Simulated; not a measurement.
All numbers below come from DFT PBE, scalar-relativistic, plane waves, PAW. All cells share a 420 eV cutoff and Γ-centred k meshes spaced about 0.3 Å⁻¹ or finer (0.25 for metals, 2π included). No spin polarisation.

These are static total energies at zero pressure.

Compare these two cells of Tl2Se, each relaxed at this level.

A.

```
CELL_PARAMETERS angstrom
0.00000 3.78331 3.78331
3.78331 0.00000 3.78331
3.78331 3.78331 0.00000
ATOMIC_POSITIONS crystal
Tl 0.25000 0.25000 0.25000
Tl 0.75000 0.75000 0.75000
Se 0.00000 0.00000 0.00000
```

B.

```
CELL_PARAMETERS angstrom
5.05194 0.00000 0.00000
0.00000 5.05194 0.00000
0.00000 0.00000 7.68877
ATOMIC_POSITIONS crystal
Tl 0.00000 0.50000 0.35113
Tl 0.50000 0.00000 0.64887
Tl 0.00000 0.00000 0.00000
Tl 0.50000 0.50000 0.00000
Se 0.00000 0.50000 0.72907
Se 0.50000 0.00000 0.27093
```

Question: Which would you expect to be lower, and how large is the difference?

Answer: A is lower, by 8 meV/atom. A has the anti-fluorite type, space group Fm-3m (No. 225), 36.1 Å³/atom and a gap of 0.11 eV on its mesh; B has space group P4/nmm (No. 129), 32.7 Å³/atom and no gap. Counting Se atoms around Tl (those within 1.25 times the shortest such distance or 1.15 times the sum of covalent radii; the shortest distance is added where it is long for a bond; a slash parts the counts of unlike sites), A has Tl 4 from 3.3 Å and B has Tl 4 from 3.3 Å/1+4. In A, Tl is surrounded by 4 Se at 3.28 Å and 6 Tl at 3.78 Å; Se is surrounded by 8 Tl at 3.28 Å. In B, Tl on a site of symmetry 4mm is surrounded by 1 Se at 2.91 Å, 4 Se at 3.63 Å and 4 Tl at 3.70 Å; Tl on a site of symmetry -4m2 is surrounded by 4 Se at 3.27 Å and 8 Tl at 3.57–3.70 Å; Se is surrounded by 1 Tl at 2.91 Å, 4 Tl at 3.27 Å and 4 Tl at 3.63 Å. Both come from trial cells of a structure search, whose lowest cell (P6_3/mmc, 35.5 Å³/atom) lies 64 meV/atom below the lower of the two.

The k mesh leaves some 4 meV/atom of noise in the energy of each metallic cell. No dispersion correction is applied, so the spacing and binding between layers, chains or molecules are poorly described (P4/nmm), and this can change margins and order among such cells. Spin–orbit coupling, which can matter for Tl, is left out. Kohn–Sham gaps at this level usually fall short of measured ones. The missing spin–orbit coupling can work the other way here. The zero gap of P4/nmm may come from the functional, which often closes small gaps. Small gaps are read on the mesh alone, and bands can cross between its points. Cells relaxed within their symmetry can be saddle points. Some types were kept out of the candidates beforehand, so the set may lack a known form.

Time and hardware: 3 of the runs behind this (PBE cell relaxation; inputs of 3 to 6 atoms) took 46 s to 2.7 min of wall time each, on one thread of Arm Neoverse V1. Launch command: `dft run input.yaml --threads 1 --pin off --max-ram 2560MiB --backend cpu --events-out ev --progress --plain --runs-dir out`. The hosts were shared, and the program was a development build.
